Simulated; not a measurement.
Zone-centre phonons of BP at 1.9 GPa: input and output

The calculation used DFT PBE0, scalar-relativistic, plane waves, PAW.

Launched with:
```bash
dft run input.yaml --threads 4 --pin off --max-ram 12288MiB --backend cpu --events-out ev --progress --plain --runs-dir out
```

Input (bare energies are in eV):
```yaml
crystal:
  lattice:
    - [0.0, 2.1351, 2.1351]
    - [2.1351, 0.0, 2.1351]
    - [2.1351, 2.1351, 0.0]
  atoms:
    - { symbol: B, position: [0.0, 0.0, 0.0] }
    - { symbol: P, position: [0.5, 0.5, 0.5] }
basis:
  ecutwfc: 420
kpoints:
  mp_grid: { grid: [12, 12, 12] }
hamiltonian:
  xc: pbe0
scf:
  occupations: { method: fermi_dirac, width: 0.15 }
output:
  eigenvalues: true
phonons:
  method: fd
  eigenvectors: true
  amplitude: 0.01
  supercell: [1, 1, 1]
```

The end of the output:
```
--- Phonons: 2 displaced members + reference (amplitude 0.0025 Å, Σ member SCF iterations 24) ---
  symmetry images taken by strict's conditions (phonons.symmetry_images: auto; settled by no image being taken that strict refuses)
  ASR residual: 1.183e-4 → 0.000e0 eV/Å²; symmetrization residual: 1.554e-5 eV/Å²
  largest component of a force at the reference: 8.2e-31 eV/Å
  ASR residual per site (eV/Å²): 1.14e-5 1.18e-4
  Γ frequencies (cm⁻¹): -127.05 -127.05 -127.05 0.00 0.00 0.00
  density of states and harmonic sums: on the 25×25×25 q-mesh, interpolated from the force constants of a 1×1×1 supercell (no non-analytic term)
  largest difference from the sums on the solved wave vectors: F 0.00e0 eV, S 0.00e0 and C_V 0.00e0 eV/K
  zero-point energy: -0.000000 eV/cell skipped modes (ω ≤ 0): 2730, of them read as no rigid motion or as one in doubt: 2727 (6.000e0 modes/cell left out, lowest -127.05 cm⁻¹) left out of the sums: 1.00e0 of the cell's modes: C_V's ...
```

Time: 78 s on 4 threads of Intel(R) Xeon(R) 6975P-C (Granite Rapids), on a shared host, peak memory 2.8 GiB.

Its imaginary modes show that this cell, the ideal cubic rocksalt prototype, isn't a minimum of the energy. In a metal, frequencies and elastic constants depend on the k mesh and the smearing, soft modes and shear constants most.

Negative frequencies stand for imaginary ones: the cell is unstable against these modes.